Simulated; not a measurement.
Below is a relaxed structure of BaPb. The cell was found from a structure generator's guess, not taken from experiment.

Level of theory: DFT PBE, scalar-relativistic, plane waves, PAW. Cutoff 420 eV, Γ-centred mesh, Gaussian smearing, no spin polarisation.

```xyz
2
Lattice="3.9286 0.0000 0.0000 -1.9643 3.4022 0.0000 0.0000 0.0000 7.0220" Properties=species:S:1:pos:R:3 pbc="T T T"
Ba    0.0000    0.0000    0.0000
Pb    0.0000    0.0000    3.5110
```

Energies over the elements count from the elements' standard structures at the same level, with no fitted energy shifts.

Question: Find its symmetry and describe it.

Answer: P6/mmm (No. 191). Conventional cell: a = 3.929 Å, c = 7.022 Å. Ba has 2 Pb at 3.51 Å and 6 Ba at 3.93 Å; Pb is surrounded by 2 Ba at 3.51 Å and 6 Pb at 3.93 Å.

Question: What is its formation energy per atom?

Answer: +0.22 eV/atom. The separate elements lie lower, so it is unstable against them.

Question: Is it a metal?

Answer: Yes, bands cross the Fermi level on the 18×18×8 mesh.

The last run used an 18×18×8 mesh (in the run's order of axes) for its 2-atom cell and Gaussian smearing of 0.10 eV. These runs have no spin–orbit coupling, which can matter for Pb. The cell is a metal run without spin; a magnetic state may lie lower. Symmetry constrained the relaxation, so the result can be a saddle point.

Wall times with 2 atoms in the input, where recorded: PBE single point, 2.2 s; PBE cell relaxation (2 runs), 7.8 to 72 s each. They ran on one thread of Arm Neoverse V2. Launch command: `dft run input.yaml --threads 1 --pin off --max-ram 2048MiB --backend cpu --events-out ev --progress --plain --runs-dir out`. Each time covers all that its run computed. The hosts were shared, so the times are rough. The program was a development build.
